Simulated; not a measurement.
Rocksalt AgBr, relaxed with r2SCAN. Space group Fm-3m (No. 225), cubic; a = 5.785 Å in the conventional setting, 24.21 Å³ an atom. Around Ag lie 6 Br at 2.89 Å; around Br lie 6 Ag at 2.89 Å.

The axes x, y and z are those of this cell:
```yaml
crystal:
  lattice:
    - [0.00000, 2.89273, 2.89273]
    - [2.89273, 0.00000, 2.89273]
    - [2.89273, 2.89273, 0.00000]
  atoms:
    - { symbol: Ag, position: [0.00000, 0.00000, 0.00000] }
    - { symbol: Br, position: [0.50000, 0.50000, 0.50000] }
```

Unstrained: PBE gives an indirect gap of 0.678 eV, from L to Γ; the least direct gap is 2.529 eV at Γ. With r2SCAN the valence top lies at L and the conduction bottom at Γ, 1.293 eV higher; the smallest vertical gap, at Γ, is 3.205 eV. With HSE06 the valence top lies at L and the conduction bottom at Γ, 2.030 eV higher; the smallest vertical gap, at Γ, is 3.774 eV. Meshes: PBE 8×8×8, r2SCAN 8×8×8, HSE06 6×6×6. Strains are changes of length per length. After each strain the atoms were relaxed again with r2SCAN within the symmetry that the strain leaves, so tilts or polar shifts that break it weren't tested; points keep the names that they have in the unstrained zone. The values are computed, spin-unpolarised, and not measurements.

Problem. Estimate what uniaxial -1.34 % along [111], other directions held does to the gap.

Solution. PBE: the gap goes from 0.678 to 0.668 eV (-0.010 eV). r2SCAN: the gap goes from 1.293 to 1.286 eV (-0.007 eV). HSE06: the gap goes from 2.030 to 2.018 eV (-0.012 eV). The r2SCAN energy rises by 0.7 meV an atom.

Problem. One strain changed the r2SCAN stress by xx -1.73, yy -1.03, zz -1.03 GPa (compression positive) and the gap by -0.079 eV (PBE), -0.093 eV (r2SCAN), -0.090 eV (HSE06). Which kind of strain was it, and roughly how large?

Solution. Uniaxial +3.29 % along x, other directions held. The pattern of the stress gives the kind; the size needs the stiffness, so it is an estimate.

Problem. Apply biaxial +1.12 % in x and y, z held. How far does the gap move, against the unstrained cell?

Solution. PBE: the gap goes from 0.678 to 0.654 eV (-0.024 eV). r2SCAN: the gap goes from 1.293 to 1.261 eV (-0.032 eV). HSE06: the gap goes from 2.030 to 2.003 eV (-0.027 eV). The r2SCAN energy rises by 1.9 meV an atom.

The runs are scalar-relativistic, without spin-orbit coupling.

The meshes of the hybrids are coarse, so their gaps aren't converged to the digits shown.

Wall times with 2 atoms in the input: PBE single point (4 runs), 0.94 to 1.8 s each; r2SCAN single point (4 runs), 2.3 to 4.8 s each; HSE06 single point (4 runs), 50 to 64 s each. They ran on 2 to 4 threads of Arm Neoverse N1 (where recorded). Launch command of the longest: `dft run input.yaml --threads 4 --pin off --max-ram 3686MiB --backend cpu --events-out ev --progress --plain --runs-dir out`. This isn't a like-for-like benchmark. Some hosts were shared with other jobs. The program was a development build.
